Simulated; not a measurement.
## Two states of Cu2SO5

```
Cu S O
1.0
     7.17352    0.00000    0.00000
     1.03104   -5.57975    0.00000
     0.00000    0.00000   21.32356
Cu S O
4 2 10
Direct
  0.87444 0.18549 0.47364
  0.70984 0.90723 0.59131
  0.53302 0.41836 0.55714
  0.19052 0.94761 0.40177
  0.62263 0.68275 0.43173
  0.11131 0.67485 0.53025
  0.66534 0.87022 0.47351
  0.08193 0.49661 0.48239
  0.29499 0.63470 0.55482
  0.43656 0.73348 0.40546
  0.97913 0.16143 0.39862
  0.76152 0.19224 0.56195
  0.63856 0.46179 0.46263
  0.97195 0.69914 0.57604
  0.09932 0.91212 0.49465
  0.44625 0.09841 0.60138
```

The numbers come from plane-wave PAW DFT: r2SCAN, dipole correction along c, 500 eV, 3×3×1 (shifted by 0.5, 0.5, 0 steps) k points, gaussian occupations (width 0.032 eV). Nothing was relaxed.

State A: Cu1 up, Cu2 down, Cu3 up, Cu4 up, O11 up, O16 down (collinear spin). State B: Cu1 up, Cu2 up, Cu3 up, Cu4 up, O11 up, O12 up, O16 up (collinear spin).

Task: Compare the two self-consistent states.

Result: State B is lower by 13.1 meV an atom at zero smearing.

```tsv
state	free energy (meV/atom)	largest moment in a small sphere (μB)	net moment (μB/cell)	gap on mesh (eV)	pressure (GPa)	largest force (eV/Å)
A	13.1	0.86	2.00	0.17	0.8	7.66
B	0.0	1.08	4.00	0.22	0.7	8.16
```

Origin: a slab in vacuum, so it need not be a known compound. Caveats: the exchange-correlation potential is rough where the density is thin; an odd or shifted mesh can miss the band edges, so this level's true gap may be smaller; atoms or cell far from equilibrium; stress is the mean over slab and vacuum.

Of two timed runs behind this (inputs of 16 atoms), the shorter needed 2.3 min of wall time and the longer 2.7 min, on 4 threads (processor not recorded). The program was a development build.
